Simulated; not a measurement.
Calculated electric field gradients for ZrO2 at a changed volume

The cell is a structure deposited in the COD, relaxed with PBE at fixed cell and then changed (volume scaled by 0.96, ions relaxed).

```cif
data_ZrO2
_symmetry_space_group_name_H-M 'Pca2_1'
_symmetry_Int_Tables_number 29
_cell_length_a 5.1889
_cell_length_b 4.9995
_cell_length_c 5.0084
_cell_angle_alpha 90.000
_cell_angle_beta 90.000
_cell_angle_gamma 90.000
loop_
_atom_site_label
_atom_site_type_symbol
_atom_site_symmetry_multiplicity
_atom_site_Wyckoff_symbol
_atom_site_fract_x
_atom_site_fract_y
_atom_site_fract_z
Zr Zr 4 a 0.9683 0.7313 0.7583
O5 O 4 a 0.6232 0.9191 0.8792
O9 O 4 a 0.7604 0.4554 0.0065
```

One atom of each set is listed.

Level of theory: DFT, PBE, plane waves and PAW, scalar-relativistic, 420 eV cutoff, Γ-centred 6×6×6 k-points, Fermi–Dirac smearing 0.02 eV.

Conventions: |V_zz| ≥ |V_yy| ≥ |V_xx|, η = (V_xx − V_yy)/V_zz, C_Q = eQV_zz/h. ν_Q = 3|C_Q|/[2I(2I − 1)].

⁹¹Zr: I = 5/2, Q = -176.0 mb; 17O: I = 5/2, Q = -25.58 mb. Quadrupole moments are those of Pyykkö's year-2017 table.

```
site  atoms                                    first shell  C_Q (MHz)     η  ν_Q (MHz)
  Zr      4                             7 O at 2.02–2.21 Å      -25.7  0.32       3.85
  O5      4  3 Zr at 2.02–2.17 Å; also 2 Zr at 3.28–3.34 Å       1.59  0.86      0.239
  O9      4                            4 Zr at 2.11–2.21 Å      -1.38  0.33      0.207
```

Without spin–orbit coupling (the program notes it for Zr) the gradients can shift by some per cent, and by up to a factor of two, as the program warns. At this changed cell the PBE pressure is 15 GPa.

The relaxation (6 steps) took 15 s of wall time (57 s of CPU time) and 0.86 GiB at its peak, on 4 threads of AMD EPYC 9R45 (Zen 5) (x86_64; 16 cores open to the job, memory cap 8.0 GiB, no GPU), a shared host with a load of 0.2 a core.
